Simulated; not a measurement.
All numbers below come from DFT PBE, scalar-relativistic, plane waves, PAW. All cells share a 420 eV cutoff and Γ-centred k meshes spaced at most about 0.3 Å⁻¹ (about 0.25 or finer for metals, 2π included). No spin polarisation.

Each guess is relaxed in cell and atoms at zero pressure, on a coarse mesh first where it starts far from rest and then on a converged one. The steps can't lower the symmetry of the start, but it can rise. Energies are static (0 K, no zero-point motion).

Two unrelaxed guesses for Ta2Si2O:

A.

Space group P4mm (No. 99). a = 4.051 Å, b = 4.051 Å, c = 4.981 Å, α = 90.00°, β = 90.00°, γ = 90.00°
```csv
atom,site,symmetry,x,y,z
Ta,1a,4mm,0.0000,0.0000,0.4171
Ta,1b,4mm,0.5000,0.5000,0.8902
Si,2c,2mm.,0.5000,0.0000,0.7301
O,1b,4mm,0.5000,0.5000,0.3784
```

B.

Space group Immm (No. 71). a = 3.996 Å, b = 5.038 Å, c = 7.723 Å, α = 90.00°, β = 90.00°, γ = 90.00°
```csv
atom,site,symmetry,x,y,z
Ta,4j,mm2,0.0000,0.5000,0.1992
Si,4h,m2m,0.5000,0.7422,0.0000
O,2a,mmm,0.0000,0.0000,0.0000
```

Task: Do they relax into the same structure? If not, which is lower?

Result: No. A ends lower, by 0.40 eV/atom. A: P4mm at 16.4 Å³/atom → P4mm at 14.5 Å³/atom; B: Immm at 15.5 Å³/atom → Immm at 14.5 Å³/atom. The shortest distance is 2.03 Å (Ta–O) in the end of A and 2.37 Å (Si–O) in the end of B. The end of A holds Si–Si nets (shortest 2.35 Å); the end of B holds Si–Si chains (shortest 2.43 Å). End of A. Conventional cell: a = 3.328 Å, c = 6.525 Å. Around Ta on its first site lie 4 O at 2.38 Å and 4 Si at 2.71 Å; around Si lie 4 Si at 2.35 Å, 4 Ta at 2.61–2.71 Å and 2 O at 2.99 Å; O is surrounded by 1 Ta at 2.03 Å, 4 Ta at 2.38 Å and 4 Si at 2.99 Å; 1 more site not described. End of B. Conventional cell: a = 4.051 Å, b = 4.887 Å, c = 7.311 Å. Ta is surrounded by 6 Si at 2.60–2.73 Å, 1 Ta at 2.74 Å, 2 O at 2.80 Å, 2 O at 3.06 Å and 4 Ta at 3.30 Å; around Si lie 2 O at 2.37 Å, 2 Si at 2.43–2.46 Å and 6 Ta at 2.60–2.73 Å; O has 4 Si at 2.37 Å, 4 Ta at 2.80 Å and 4 Ta at 3.06 Å.

Ends held by symmetry can be saddle points. These runs have no spin–orbit coupling, which can matter for Ta.
